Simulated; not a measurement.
input.yaml

```yaml
crystal:
  lattice:
    - [2.8346543836, 0.0, 0.0]
    - [-1.4173271918, 2.4548827071, 0.0]
    - [0.0, 0.0, 9.4110972748]
  atoms:
    - { symbol: Pd, position: [1.0, 1.0, 0.0], spin: 0.368 }
    - { symbol: Pd, position: [1.0, 0.0, 0.5], spin: 0.368 }
    - { symbol: Pd, position: [0.3333333333, 0.6666666667, 0.25], spin: 0.374 }
    - { symbol: Pd, position: [0.6666666667, 0.3333333333, 0.75], spin: 0.374 }
hamiltonian:
  xc: blyp
  pseudopotentials:
    kind: paw
    paw:
      Pd: "pseudopotentials/Pd.paw"
basis:
  ecutwfc: 420
  fft_grid_basis: typed
kpoints:
  mp_grid: { grid: [14, 14, 4], shift: [0, 0, 0] }
magnetization:
  spin_polarized: true
scf:
  occupations: { method: fermi_dirac, width: 0.05 }
  lower_state_search: "off"
output:
  stress: true
```

and its output:

```
Engine: dft, x86_64-unknown-linux-gnu
Pseudopotentials: kind: paw
Pseudopotential: Pd, paw, valence charge 18, recommended cutoff 420 eV (normal) 
Functional definition: BLYP
  parameter beta = 0.0042
  parameter a = 0.04918
  parameter b = 0.132
  parameter c = 0.2533
  parameter d = 0.349
  exchange = b88_x(beta = beta)
  correlation = lyp_c(a = a, b = b, c = c, d = d)
Crystal: 4 atoms, lattice volume = 65.489 Å³
Basis set: ecut = 420 eV, 1303 PW (Γ), exchange–correlation on 40×40×128 points (8 copies of the dense FFT grid, shifted against one another)
Bands: 45, of which v1, the nominal top of the filled ones, is band 36 counted from 1 (35 counted from 0)
Symmetry: 24 space group operations
Space group: P63/mmc (ITA 194), of the structure as read, at distance tolerance 4.0e-5 Å
Magnetic group: BNS 194.263 (UNI 1493), of the structure as read, at distance tolerance 4.0e-5 Å
k-points: 72 of 784
Non-local potential: Pd, projectors of the file, l = 0: 2, l = 1: 2, l = 2: 2, l = 3: 1
PAW form: soft (Blöchl's): semilocal exchange-correlation on the pseudo side does not see the compensation charge
PAW frozen core: Pd, regenerated for the run's functional, and the local potential with it (the file was generated under x = pbe(κ = 0.804, μ = 0.2195149727645171), c = pbe(β = 0.06672455060314922))
PAW one-centre angular grid: Pd, 590 points (default); XC on 64 Gauss nodes
Initial density: superposition of atomic densities (chi_scale 0.1, normalization cell)
Starting moments: Σ|m| = 1.484 μB on 4 of 4 sites
Initial wavefunctions: pseudopotential atomic-orbital guess
Functional: x = b88, c = lyp
SCF iter   1: F=—  HF=-27954.010843 eV  |F-HF|=—  |Δ(HF+E_count)|=         —  Δρ=7.37e-2 (↑7.37e-2 ↓6.94e-2)  dr2=1.39e1  dr2_m=1.71e-2  M=1.248 μB ∫|m|=1.282 μB  β_m=0.30  ethr=3.10e-3  ⟨swp⟩=6.2  Hψ=25021  notcnv=0  defer=49
spin=Collinear: Kerker preconditioning applied to the charge; magnetization (m = ρ↑ − ρ↓) channel mixes plain (no charge-response kernel on spin).
SCF iter   2: F=—  HF=-27951.459416 eV  |F-HF|=—  |Δ(HF+E_count)|=    2.55e0  Δρ=3.98e-2 (↑3.98e-2 ↓3.96e-2)  dr2=4.29e0  dr2_m=7.07e-3  M=1.289 μB ∫|m|=1.328 μB  β_m=0.30  ethr=3.10e-3  ⟨swp⟩=2.0  Hψ=11276  notcnv=0  defer=313
SCF iter   3: F=—  HF=-27950.352597 eV  |F-HF|=—  |Δ(HF+E_count)|=    1.11e0  Δρ=1.52e-2 (↑1.21e-2 ↓1.52e-2)  dr2=1.98e-1  dr2_m=4.04e-3  M=1.311 μB ∫|m|=1.352 μB  β_m=0.30  ethr=3.10e-3  ⟨swp⟩=2.0  Hψ=10173  notcnv=0  defer=315
SCF iter   4: F=—  HF=-27950.335357 eV  |F-HF|=—  |Δ(HF+E_count)|=   1.72e-2  Δρ=4.93e-3 (↑3.25e-3 ↓4.93e-3)  dr2=3.36e-2  dr2_m=2.47e-3  M=1.320 μB ∫|m|=1.366 μB  β_m=0.30  ethr=2.75e-4  ⟨swp⟩=2.0  Hψ=12989  notcnv=0  defer=341
SCF iter   5: F=—  HF=-27950.340262 eV  |F-HF|=—  |Δ(HF+E_count)|=   4.91e-3  Δρ=2.63e-3 (↑2.63e-3 ↓1.84e-3)  dr2=2.73e-3  dr2_m=1.41e-3  M=1.330 μB ∫|m|=1.380 μB  β_m=1.00  ethr=4.67e-5  ⟨swp⟩=1.0  Hψ=6290  notcnv=0  defer=341
SCF iter   6: F=—  HF=-27950.341614 eV  |F-HF|=—  |Δ(HF+E_count)|=   1.35e-3  Δρ=1.66e-3 (↑1.66e-3 ↓1.40e-3)  dr2=1.67e-3  dr2_m=3.86e-4  M=1.365 μB ∫|m|=1.424 μB  β_m=1.00  ethr=3.80e-6  ⟨swp⟩=2.4  Hψ=11289  notcnv=0  defer=341
SCF iter   7: F=—  HF=-27950.342855 eV  |F-HF|=—  |Δ(HF+E_count)|=   1.24e-3  Δρ=6.45e-4 (↑5.09e-4 ↓6.45e-4)  dr2=1.05e-4  dr2_m=1.62e-4  M=1.391 μB ∫|m|=1.454 μB  β_m=1.00  ethr=2.33e-6  ⟨swp⟩=2.0  Hψ=10677  notcnv=0  defer=341
SCF iter   8: F=—  HF=-27950.343045 eV  |F-HF|=—  |Δ(HF+E_count)|=   1.90e-4  Δρ=4.24e-4 (↑3.45e-4 ↓4.24e-4)  dr2=4.08e-5  dr2_m=6.77e-5  M=1.408 μB ∫|m|=1.473 μB  β_m=1.00  ethr=1.46e-7  ⟨swp⟩=2.2  Hψ=7627  notcnv=0  defer=341
SCF iter   9: F=—  HF=-27950.343183 eV  |F-HF|=—  |Δ(HF+E_count)|=   1.37e-4  Δρ=2.60e-4 (↑2.60e-4 ↓2.25e-4)  dr2=3.47e-6  dr2_m=3.41e-5  M=1.421 μB ∫|m|=1.487 μB  β_m=0.30  ethr=5.66e-8  ⟨swp⟩=2.0  Hψ=10810  notcnv=0  defer=341
Mixer restart at iter 9: flushing history
spin-set hold released at iteration 9 (site moments contracting): the magnetisation degrees of freedom join the quasi-Newton model from the next iteration; the mixer history was flushed
SCF iter  10: F=—  HF=-27950.343331 eV  |F-HF|=—  |Δ(HF+E_count)|=   1.48e-4  Δρ=2.99e-4 (↑2.99e-4 ↓2.56e-4)  dr2=2.19e-6  dr2_m=4.56e-5  M=1.426 μB ∫|m|=1.493 μB  β_m=0.56  ethr=4.83e-9  ⟨swp⟩=2.0  Hψ=11161  notcnv=0  defer=341
SCF iter  11: F=—  HF=-27950.343529 eV  |F-HF|=—  |Δ(HF+E_count)|=   1.99e-4  Δρ=3.15e-4 (↑2.68e-4 ↓3.15e-4)  dr2=4.91e-5  dr2_m=4.49e-5  M=1.446 μB ∫|m|=1.516 μB  β_m=0.82  ethr=3.04e-9  ⟨swp⟩=2.3  Hψ=11764  notcnv=0  defer=341
SCF iter  12: F=—  HF=-27950.343572 eV  |F-HF|=—  |Δ(HF+E_count)|=   4.29e-5  Δρ=3.34e-4 (↑2.22e-4 ↓3.34e-4)  dr2=2.13e-4  dr2_m=1.98e-5  M=1.459 μB ∫|m|=1.530 μB  β_m=0.82  ethr=3.04e-9  ⟨swp⟩=2.5  Hψ=12096  notcnv=0  defer=341
SCF iter  13: F=—  HF=-27950.343570 eV  |F-HF|=—  |Δ(HF+E_count)|=   2.40e-6  Δρ=3.53e-5 (↑3.53e-5 ↓3.10e-5)  dr2=2.31e-6  dr2_m=6.28e-8  M=1.472 μB ∫|m|=1.544 μB  β_m=0.72  ethr=3.04e-9  ⟨swp⟩=2.3  Hψ=11779  notcnv=0  defer=341
iter 14 did not close the SCF: its close was put off for a magnetic moment that had not settled (scf_convergence_deferred on its scf_iter line)
SCF iter  14: F=-27950.343569 eV  HF=-27950.343569 eV  |F-HF|=1.54e-8  |Δ(HF+E_count)|=   3.89e-7  Δρ=5.79e-6 (↑3.81e-6 ↓5.79e-6)  dr2=3.14e-8  dr2_m=5.77e-9  M=1.473 μB ∫|m|=1.545 μB  β_m=0.78  ethr=1.39e-10  ⟨swp⟩=2.1  Hψ=22092  notcnv=0
SCF iter  15: F=-27950.343569 eV  HF=-27950.343569 eV  |F-HF|=4.48e-9  |Δ(HF+E_count)|=   2.23e-8  Δρ=2.48e-6 (↑1.67e-6 ↓2.48e-6)  dr2=5.20e-9  dr2_m=9.51e-10  M=1.472 μB ∫|m|=1.545 μB  ethr=4.36e-11  ⟨swp⟩=1.7  Hψ=16039  notcnv=0
SCF 1 converged in 15 iterations: F = -27950.343569 eV  dr2 = 5.20e-9
SCF converged after 15 iterations
Magnetization: 1.4725 μB (36.7362 up, 35.2638 down)
Absolute magnetization: 1.5452 μB (∫|ρ↑−ρ↓|, with the PAW one-centre terms)
Spin contamination: 0.0043 ħ² per cell (⟨S²⟩ above its minimum at these occupations)
Per-site moments (μB) at R_I (Å): [(0.37157161343792056, 1.169294933223921), (0.37157161343792094, 1.169294933223921), (0.3801006100219062, 1.169294933223921), (0.38010061002190654, 1.169294933223921)]
Free energy (F): -27950.343569 eV
Harris-Foulkes:  -27950.343569 eV  (|F-HF|=4.48e-9)
Internal energy: -27950.278044 eV  (E = F + TS)
E sigma→0 (E₀):  -27950.310807 eV
Entropy (-TS):   -0.065525 eV (-16.381 meV/atom)
Fermi energy:    17.674351 eV
--- Per-component energies (eV) ---
  E_band       = -673.827678
  E_kinetic    = 2052.397601
  E_local      = -7588.200731  (includes V_loc(G=0)·N_el)
  E_nonlocal   = 864.493402
  E_hartree    = 3067.533380
  E_xc         = -661.464011
  E_vxc        = -828.201364  (∫ρ·V_xc dr)
  E_paw        = -15072.361523  (= ΣΔE_a)
  E_vpaw       = -1309.385459  (= ΣTr[D̂ρ^β])
  E_aug_tail   = 0.000676  (compensation charges beyond the density's cutoff)
  E_ewald      = -10613.024151
  E_core_change = 0.347311  (= ΣΔE_core)
  E_smearing   = -0.065525  (= −TS)
  E_closure    = -0.000000  (closes the sum)
  Σ components = -27950.343569   (vs F -27950.343569, Δ=0.00e0)
--- Stress (GPa, compression-positive) ---
        0.559302      -0.000000       0.000000
       -0.000000       0.559302       0.000000
        0.000000       0.000000      -0.344045
  P = ⅓ Tr σ = 0.2582 GPa (2.582 kbar)
```

The BLYP equation of state behind this (4 atoms in its input) took 9.5 s (wall time) on 2 threads of Intel Xeon 6975P-C (Granite Rapids). The host was shared, and the program was a development build.
